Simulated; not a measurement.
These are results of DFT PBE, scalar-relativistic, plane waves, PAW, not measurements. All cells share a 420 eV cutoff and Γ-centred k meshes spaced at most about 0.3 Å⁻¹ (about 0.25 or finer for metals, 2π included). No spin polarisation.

These are static total energies at zero pressure.

Two relaxed structures of Sb2Te3O2:

A.

```xyz
7
Lattice="2.8507 -5.9199 0.0000 2.8507 5.9199 0.0000 -2.2391 0.0000 6.9470" Properties=species:S:1:pos:R:3 pbc="T T T"
Sb    2.1768    1.9217    4.9167
Sb    2.1768   -1.9217    4.9167
Te    1.9603    3.4678    2.2166
Te    1.9603   -3.4678    2.2166
Te    4.8138    0.0000    0.2567
O     0.5088   -2.6224    5.7163
O     0.5088    2.6224    5.7163
```

B.

```xyz
7
Lattice="-1.9125 1.9125 10.4491 1.9125 -1.9125 10.4491 1.9125 1.9125 -10.4491" Properties=species:S:1:pos:R:3 pbc="T T T"
Sb    0.0000    0.0000    3.9667
Sb    0.0000    0.0000   16.9315
Te    0.0000    0.0000    8.4819
Te    0.0000    0.0000   12.4163
Te    0.0000    0.0000    0.0000
O     1.9125    0.0000    5.2245
O     0.0000    1.9125    5.2245
```

Task: Which form is favoured at zero pressure, and by what margin per atom?

Result: A is lower, by 62 meV/atom. A has space group Cm (No. 8), 33.5 Å³/atom and no gap on its mesh; B has space group I4/mmm (No. 139), 21.8 Å³/atom and no gap. Counting Sb or Te atoms around O (for each partner element, those within 1.25 times its shortest distance or 1.15 times the sum of covalent radii, where it is the nearest in units of that sum or under 1.3), A has O 2 and B has O 4. A holds Te–Te nets (shortest 3.03 Å); in B the shortest Te–Te distance is 3.34 Å, near bonding range too. The lower one is the more open, so pressure narrows the difference. In A, Sb is surrounded by 2 O at 1.98 Å and 2 Te at 3.01–3.12 Å; Te on a site of symmetry 1 is surrounded by 3 Te at 3.03–3.14 Å and 1 Sb at 3.12 Å; O has 2 Sb at 1.98 Å, 2 O at 2.93 Å and 5 Te at 3.64–3.88 Å; 1 more site not described. In B, Sb has 4 O at 2.29 Å, 4 Te at 3.36 Å, 8 Sb at 3.69–3.82 Å and 1 Te at 3.97 Å; Te on a site of symmetry 4mm is surrounded by 4 Te at 3.34 Å, 4 Sb at 3.36 Å, 4 O at 3.78 Å and 5 Te at 3.82–3.93 Å; O is surrounded by 4 Sb at 2.29 Å, 4 O at 2.70 Å and 4 Te at 3.78 Å; 1 more site not described. Both come from invented guesses.

Spin–orbit coupling, which can matter for Sb and Te, is left out. The zero gap of I4/mmm may come from the functional, which often closes small gaps. Cells relaxed within their symmetry can be saddle points.
